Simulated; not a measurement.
Level of theory: DFT PBE, scalar-relativistic, plane waves, PAW. Settings: cutoff 420 eV, Γ-centred meshes spaced at most about 0.3 Å⁻¹, and about 0.25 Å⁻¹ or finer for metals (2π included), Gaussian smearing. Spin is collinear in cells that carry moments; the others ran without spin or lost their moments.

All energies are static (0 K, no zero-point motion).

Compare these two cells of CoSiGe3, each relaxed at this level.

A. (parallel moments up to 2.1 μB)

```
Si Ge Co
1.0
     4.74136    0.00000    0.00000
     0.00000    4.74136    0.00000
     0.00000    0.00000    4.74136
Si Ge Co
1 3 1
Direct
  0.50000 0.50000 0.50000
  0.00000 0.50000 0.50000
  0.50000 0.50000 0.00000
  0.50000 0.00000 0.50000
  0.00000 0.00000 0.00000
```

B. (no moments)

```
Co Si Ge
1.0
     4.54688    0.00000    0.00000
     0.00000    4.54688    0.00000
     0.00000    0.00000    4.54688
Co Si Ge
1 1 3
Direct
  0.50000 0.50000 0.50000
  0.00000 0.00000 0.00000
  0.50000 0.50000 0.00000
  0.00000 0.50000 0.50000
  0.50000 0.00000 0.50000
```

Problem. Which arrangement of the elements on these sites is preferred, and by what margin?

Solution. B is lower, by 0.63 eV/atom. The two share one framework of sites and differ in which element sits where. A has the cubic perovskite type, space group Pm-3m (No. 221), 21.3 Å³/atom and no gap on its mesh; B has the cubic perovskite type, space group Pm-3m (No. 221), 18.8 Å³/atom and no gap. Counting Ge or Si atoms around Co (for each partner element, those within 1.25 times its shortest distance or 1.15 times the sum of covalent radii, where it is the nearest in units of that sum or under 1.3; the shortest distance is added where it exceeds 1.18 times the sum of covalent radii), A has Co 12 from 3.4 Å and B has Co 6. Their magnetic states differ too. The denser one is the lower, and pressure would at first widen the difference. Even the lower one lies +0.43 eV/atom against the reference forms of the elements (uncorrected), so neither is stable at this level. In A, Si is surrounded by 6 Ge at 2.37 Å; Ge is surrounded by 2 Si at 2.37 Å, 4 Co at 3.35 Å and 8 Ge at 3.35 Å; Co is surrounded by 12 Ge at 3.35 Å. In B, Co has 6 Ge at 2.27 Å; Si has 12 Ge at 3.22 Å; Ge is surrounded by 2 Co at 2.27 Å, 4 Si at 3.22 Å and 8 Ge at 3.22 Å. Both come from invented guesses.

The magnetic state reached may not be the lowest.
